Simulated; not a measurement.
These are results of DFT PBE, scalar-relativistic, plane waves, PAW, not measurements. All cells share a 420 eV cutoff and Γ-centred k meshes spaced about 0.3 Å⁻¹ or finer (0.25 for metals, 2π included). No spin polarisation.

These are static total energies at zero pressure.

Two forms of Mg5Te3 were relaxed alike.

A.

Space group Pmmm (No. 47). a = 4.120 Å, b = 4.371 Å, c = 11.230 Å, α = 90.00°, β = 90.00°, γ = 90.00°
| atom | site | symmetry | x | y | z |
| --- | --- | --- | --- | --- | --- |
| Mg | 1c | mmm | 0.0000 | 0.0000 | 0.5000 |
| Mg | 1a | mmm | 0.0000 | 0.0000 | 0.0000 |
| Mg | 1f | mmm | 0.5000 | 0.5000 | 0.0000 |
| Mg | 2r | mm2 | 0.0000 | 0.5000 | 0.7330 |
| Te | 2s | mm2 | 0.5000 | 0.0000 | 0.8033 |
| Te | 1h | mmm | 0.5000 | 0.5000 | 0.5000 |

B.

Space group P4/mmm (No. 123). a = 3.910 Å, b = 3.910 Å, c = 13.270 Å, α = 90.00°, β = 90.00°, γ = 90.00°
| atom | site | symmetry | x | y | z |
| --- | --- | --- | --- | --- | --- |
| Mg | 2g | 4mm | 0.0000 | 0.0000 | 0.8752 |
| Mg | 2g | 4mm | 0.0000 | 0.0000 | 0.3802 |
| Mg | 1c | 4/mmm | 0.5000 | 0.5000 | 0.0000 |
| Te | 2h | 4mm | 0.5000 | 0.5000 | 0.2164 |
| Te | 1d | 4/mmm | 0.5000 | 0.5000 | 0.5000 |

Problem. Which form is favoured at zero pressure, and by what margin per atom?

Solution. A is lower, by 33 meV/atom. A has space group Pmmm (No. 47), 25.3 Å³/atom and no gap on its mesh; B has space group P4/mmm (No. 123), 25.4 Å³/atom and no gap. Counting Te atoms around Mg (those within 1.25 times the shortest such distance or 1.15 times the sum of covalent radii, 1.27 where that leaves under three; a plus sign parts nearer from farther groups; a slash parts the counts of unlike sites), A has Mg 4/6 and B has Mg 2/4/4+4. In A, around Mg on a site of symmetry mmm lie 4 Te at 3.00 Å and 4 Mg at 3.41 Å; Mg on a second site of symmetry mmm has 4 Mg at 3.00 Å, 4 Te at 3.02 Å and 4 Mg at 3.71 Å; Te on a site of symmetry mm2 has 8 Mg at 3.02–3.11 Å; 3 more sites not described. In B, Mg on a site of symmetry 4mm is surrounded by 4 Te at 3.02 Å, 6 Mg at 3.22–3.39 Å and 4 Mg at 3.91 Å; Mg on a second site of symmetry 4mm has 1 Mg at 3.18 Å, 4 Te at 3.19 Å, 1 Mg at 3.39 Å, 4 Te at 3.52 Å and 4 Mg at 3.91 Å; Te on a site of symmetry 4mm is surrounded by 5 Mg at 2.87–3.02 Å, 4 Mg at 3.52 Å and 5 Te at 3.76–3.91 Å; 2 more sites not described. Both come from trial cells of a structure search, whose lowest cell (P2_1/m, 28.0 Å³/atom) lies 107 meV/atom below the lower of the two.

Spin–orbit coupling, which can matter for Te, is left out. Cells relaxed within their symmetry can be saddle points. Some structure types and database cells were kept out of the candidates from the start, so a known form may be missing.

Timing: 3 of the runs behind this (PBE cell relaxation; inputs of 8 to 16 atoms) needed 58 s to 2.6 min of wall time each, on 1 to 4 threads of Intel Xeon 6975P-C (Granite Rapids). Launch command of the longest: `dft run input.yaml --threads 1 --pin off --max-ram 2560MiB --backend cpu --events-out ev --progress --plain --runs-dir out`. The hosts were shared, and the program was a development build.
